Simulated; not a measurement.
## Structures of Sr₃Mo: which is lowest?

Plane-wave DFT with scalar-relativistic PAW potentials, cutoff 420 eV, Γ-centred meshes chosen by cell and gap, Gaussian smearing with energies taken to zero width. Every cell was relaxed (cell and atoms) in a run of its own, within the symmetry of its start. Functional: PBE.

Relaxed structures (starts from databases or built by putting these elements on another compound's sites):
A. P6/mmm, 4 atoms in the computed cell, a = 5.870 Å, c = 5.767 Å; sites (symmetry × multiplicity) Sr -6m2 × 2 + 6/mmm × 1, Mo 6/mmm × 1; start: built
B. Pm-3m, 4 atoms in the computed cell, a = 5.199 Å; sites (symmetry × multiplicity) Sr 4/mm.m × 3, Mo m-3m × 1; start: built

**Question.** Rank them by energy. Could pressure change the order?

**Answer.**
```tsv
structure	group	E − E(lowest) (meV/atom)	V (Å³/atom)	gap on mesh (eV)
B	Pm-3m	0.0	35.14	0.00
A	P6/mmm	7.8	43.03	0.00
```

B is lowest, 8 meV/atom under A. The lowest is also the densest of these, so pressure wouldn't bring one of the others in at first order. Other structures may lie lower than all of these, and vibrations aren't counted.

Cost: of two timed runs behind this (PBE cell relaxation; inputs of 4 atoms), the shorter took 33 s of wall time and the longer 92 s, on one thread of Arm Neoverse V2. Launch command: `dft run input.yaml --threads 1 --pin off --max-ram 2560MiB --backend cpu --events-out ev --progress --plain --runs-dir out`. The hosts were shared, and the program was a development build.
